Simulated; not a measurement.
The elements of this relaxed trial crystal are hidden behind letters.

```
lattice vectors (Å)
   3.8977    0.0000    0.0000
   0.0000    4.9891    0.0000
   0.0000    0.0000    8.6317
fractional positions
X 0.0000 0.0000 0.5000
Z 0.0000 0.5000 0.0000
Z 0.0000 0.2515 0.2516
Z 0.0000 0.7485 0.7484
Z 0.0000 0.7485 0.2516
Z 0.0000 0.2515 0.7484
Q 0.0000 0.0000 0.0000
Q 0.0000 0.5000 0.5000
Q 0.5000 0.0000 0.3326
Q 0.5000 0.5000 0.8347
Q 0.5000 0.5000 0.1653
Q 0.5000 0.0000 0.6674
```

These are results of an electronic-structure code, DFT PBE, scalar-relativistic, plane waves, PAW, not measurements. Settings of the last relaxation (12-atom cell): 420 eV, 10×8×6 k points, Gaussian smearing of 0.10 eV, collinear spin.

| Quantity | Value |
| --- | --- |
| Space group | Pmmm (No. 47) |
| Conventional cell | a = 3.898 Å, b = 4.989 Å, c = 8.632 Å |
| Volume per atom | 13.99 Å³ |
| Density | 7.78 g/cm³ |
| Energy over the elements | −0.18 eV/atom |
| Gap on the 10×8×6 mesh of the 12-atom cell | 0 eV (a metal) |
| Net moment per atom | 0.10 μB |

Energies are uncorrected and count from the elements' standard states at the same level.

Q: X is a d-block element of period 4, Z is a d-block element of period 4 and Q is a p-block element of period 4. Which elements are they?

A: X = Fe, Z = Co, Q = Ge, so the formula is FeCo5Ge6. Density times volume gives a mean mass of 7.78 × 13.99/1.6605 = 65.5 u per atom, and this set has 65.5 u. Fe has 6 Ge at 2.43–2.49 Å and 4 Co at 2.48 Å; Co on a site of symmetry mmm has 6 Ge at 2.42–2.49 Å and 4 Co at 2.50 Å; around Ge on a site of symmetry mmm lie 6 Co at 2.49–2.51 Å; 4 more sites not described. Other sets within the hints have nearly the same mass, so mass alone doesn't settle it; this one was computed.

The magnetic state reached may not be the lowest. Symmetry constrained the relaxation, so the result can be a saddle point.

Wall-clock times with 12 atoms in the input, where recorded: PBE single point, 65 s; PBE cell relaxation (2 runs), 4.8 to 26 min each. They ran on 4 threads of Intel Xeon at 2.5 GHz (Skylake/Cascade Lake). Launch command: `dft run input.yaml --threads 4 --pin off --max-ram 8192MiB --backend cpu --events-out ev --progress --plain --runs-dir out`. Each time covers all that its run computed. The hosts were shared, and the program was a development build.
